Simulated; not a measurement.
## Trial structures of Ge

Ge was placed in 3 structures, borrowed from other compounds or built from prototypes, and relaxed with PBEsol and then r2SCAN+rVV10, symmetry kept. Energies are static, from a final single point; gaps are the least over its mesh and special points. All cells are spin-unpolarised, without nuclear motion, and some may be hypothetical.

```json
{"start": "diamond", "ends in": "Fd-3m", "volume (Å³/atom)": "22.59", "energy, r2SCAN+rVV10 (meV/atom)": "0", "gap, r2SCAN+rVV10 (eV)": "0.45", "shaken (PBEsol)": "returns (8 atoms)"}
{"start": "lonsdaleite", "ends in": "P6_3/mmc", "volume (Å³/atom)": "22.58", "energy, r2SCAN+rVV10 (meV/atom)": "13", "gap, r2SCAN+rVV10 (eV)": "0.08", "shaken (PBEsol)": "returns (8 atoms)"}
{"start": "4H polytype", "ends in": "P6_3/mmc", "volume (Å³/atom)": "22.56", "energy, r2SCAN+rVV10 (meV/atom)": "4", "gap, r2SCAN+rVV10 (eV)": "0.27", "shaken (PBEsol)": "returns (8 atoms)"}
```
Energies count from the lowest cell; the last column tells what a randomly displaced small cell does when relaxed without symmetry, which tests only the distortions that fit it.

The two lowest cells, from diamond and 4H polytype, differ by 4 meV an atom, too little for a functional to decide. Other structures, not tried here, could lie lower.

The cells in order of energy (the first three):
- diamond: Fd-3m, 22.59 Å³ an atom. Around Ge lie 4 Ge at 2.45 Å.
- 4H polytype: P6_3/mmc, 22.56 Å³ an atom. Around Ge lie 4 Ge at 2.44–2.45 Å; around Ge lie 4 Ge at 2.45–2.46 Å.
- lonsdaleite: P6_3/mmc, 22.58 Å³ an atom. Ge is surrounded by 4 Ge at 2.44–2.46 Å.

The lowest symmetric cell:
```xyz
2
Lattice="0.0000 2.8269 2.8269 2.8269 0.0000 2.8269 2.8269 2.8269 0.0000" Properties=species:S:1:pos:R:3 pbc="T T T"
Ge    0.0000    0.0000    0.0000
Ge    1.4134    1.4134    1.4134
```

The runs are scalar-relativistic, without spin-orbit coupling.

Gaps or overlaps of about a tenth of an eV are at the limit of these meshes: between the points read a gap can be smaller or closed.

Wall times with 2 to 8 atoms in the input: r2SCAN+rVV10 single point (3 runs), 2.3 to 15 s each; r2SCAN+rVV10 relaxation (3 runs), 6.2 to 27 s each; PBEsol relaxation (6 runs), 1.3 s to 3.2 min each. They ran on 2 to 4 threads of Arm Neoverse V2 or Intel Xeon 6975P-C (Granite Rapids). Launch command of the longest: `dft run input.yaml --threads 2 --pin off --max-ram 2211MiB --backend cpu --events-out ev --progress --plain --runs-dir out`. The times give a sense of scale, and aren't a controlled comparison. The hosts were shared, so the times are rough. The program was a development build.
